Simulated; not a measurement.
Crystal: CuF2.

```
Cu F
1.0
     2.93669    0.00000    0.00000
    -1.46835    2.54325    0.00000
     0.00000    0.00000    4.73749
Cu F
1 2
Cartesian
  0.0000 0.0000 0.0000
  0.0000 1.6955 1.1938
  1.4683 0.8477 3.5436
```

The cell comes from a database or a generator and needn't be the stable form of this composition.

Base run:

| Item | Value |
| --- | --- |
| Program | unnamed code |
| Functional | LDA |
| Potentials or basis | built-in PAW |
| Cutoff | 420 eV (not typed: the program's choice for these potentials) |
| k mesh | 10 × 10 × 6 |
| Occupations | fermi-dirac, width 0.05 eV |
| Spin | no spin polarisation |
| Hubbard terms | Cu d U = 5 eV |

Its results: band gap on the k mesh none (metal or under the smearing width); pressure -8.3 GPa; largest force 1.218 eV/Å.

Problem. The run is repeated on the same cell with these changes: hubbard terms from Cu d U = 5 eV to none; hubbard projectors from ortho-atomic (the default) to none. What comes out?

Solution. Band gap on the k mesh none (metal or under the smearing width); pressure -9.5 GPa; largest force 1.469 eV/Å.

Caveats: an odd number of electrons without spin polarisation forces a metal; a magnetic or distorted state may lie lower; the run has no spin polarisation; the PAW data sets come from PBE, with cores solved anew for the run's functional, which leaves a small shift of forces and pressure; U without spin polarisation on a metal has little footing (some runs); semilocal functionals often make such compounds metallic where correlation or magnetic order opens a gap, which also shifts bond lengths (some runs).

Of two timed runs behind this (inputs of 3 atoms), the shorter took 3 s of wall time and the longer 4.7 s, on 2 threads of AMD EPYC 7R43 (Zen 3). Launch command: `dft run input.yaml --threads 2 --pin off --max-ram 5632MiB --backend cpu --events-out ev --progress --plain --runs-dir out`. The hosts were shared with other jobs. The program was a development build.
